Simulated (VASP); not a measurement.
Here is a VASP 6.6.1 calculation.

INCAR

```
SYSTEM = TaS2
PREC = Accurate ; ENCUT = 520
EDIFF = 1E-6 ; ISMEAR = 0
SIGMA = 0.08 ; LREAL = .FALSE.
LASPH = .TRUE. ; NELM = 100
ALGO = Fast ; ISIF = 2
LWAVE = .FALSE. ; LCHARG = .FALSE.
LDIPOL = .TRUE. ; IDIPOL = 3
DIPOL = 0.5 0.5 0.500 ; GGA = PE
IVDW = 13 ; NBANDS = 18
```

The input KPOINTS:

```
regular mesh
0
G
  12 12 1
  0 0 0
```

File POSCAR:

```
TaS2
1.0
    3.3200000000      0.0000000000      0.0000000000
   -1.6600000000      2.8752043406      0.0000000000
    0.0000000000      0.0000000000     17.1200000000
S Ta
2 1
Direct
    0.6666670000      0.3333330000      0.4088785047
    0.6666670000      0.3333330000      0.5911214953
    0.3333330000      0.6666670000      0.5000000000
```

Potentials or basis: VASP PAW PBE potentials, release 64 (S, Ta_pv).

Run with:

```sh
$ cat potpaw_PBE.64/S/POTCAR potpaw_PBE.64/Ta_pv/POTCAR > POTCAR
$ mpirun -np 1 vasp_std > vasp.out
```

What does it give for the largest force?

0.075 eV/Å.

What does it give for the dispersion energy per atom?

-0.241 eV.

Forces on the atoms (eV/Å):
```
S    0.000  0.000 -0.075
S    0.000  0.000  0.075
Ta   0.000  0.000  0.000
```

Spin-orbit coupling is left out, which matters for the levels of Ta.

Cost: the PBE+D4 single point behind this (3 atoms in its input) took 3.1 min of wall time on one MPI rank of Intel Xeon Platinum 8375C (Ice Lake). The host was shared with other jobs, which can slow a run.
